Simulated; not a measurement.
## Forms of Ca3SiS: one energy to predict

Theory: DFT PBE, scalar-relativistic, plane waves, PAW. All cells share a 420 eV cutoff and Γ-centred k meshes spaced at most about 0.3 Å⁻¹ (about 0.25 or finer for metals, 2π included). No spin polarisation.

All energies are static (0 K, no zero-point motion). Rows are sorted by volume; energies count from the lowest form computed. Coordination counts S or Si atoms around Ca (for each partner element, those within 1.25 times its shortest distance or 1.15 times the sum of covalent radii, where it is the nearest in units of that sum or under 1.3; a plus sign parts groups by distance over the sum of covalent radii; a slash parts the counts of unlike sites). The table shows 5 of 6 forms computed.

```csv
row,form,source,atoms,coordination,V (Å³/atom),gap on mesh (eV),ΔE (meV/atom)
1,P4/mmm,invented,5,Ca 4/1+4,28.0,0,?
2,"antiperovskite type, Pm-3m",invented,5,Ca 2+4,28.7,0.13,21
3,Pm,invented,5,Ca 2+2,30.3,0.63,0
4,"antiperovskite type, Pm-3m",invented,5,Ca 2,33.5,0,357
5,P4mm,invented,5,Ca 2/4,35.5,0,175
```

The cell of row 1:

```cif
data_structure
_symmetry_space_group_name_H-M 'P 1'
_symmetry_Int_Tables_number 1
_cell_length_a 4.0018
_cell_length_b 4.0018
_cell_length_c 8.7486
_cell_angle_alpha 90.000
_cell_angle_beta 90.000
_cell_angle_gamma 90.000
_cell_volume 140.10
loop_
_atom_site_label
_atom_site_type_symbol
_atom_site_fract_x
_atom_site_fract_y
_atom_site_fract_z
_atom_site_occupancy
Ca1 Ca 0.00000 0.00000 0.00000 1
Ca2 Ca 0.50000 0.50000 0.31853 1
Ca3 Ca 0.50000 0.50000 0.68148 1
Si1 Si 0.50000 0.50000 0.00000 1
S1 S 0.00000 0.00000 0.50000 1
```

Question: Estimate the missing energy, and say where the row ranks.

Answer: 138 meV/atom, which puts it above row 2 and below row 5. Counting S or Si atoms around Ca, row 1 has Ca 4/1+4 and the lowest form (row 3) has Ca 2+2.

An observed structure of this formula, if there is one, may be missing.

Kohn–Sham gaps at this level usually fall short of measured ones. The zero gap of P4mm, Pm-3m at 33.5 Å³/atom may come from the functional, which often closes small gaps. A magnetic state wasn't ruled out in cells without spin, among them P4/mmm. Cells relaxed within their symmetry can be saddle points. Some types were kept out of the candidates beforehand, so the set may lack a known form.
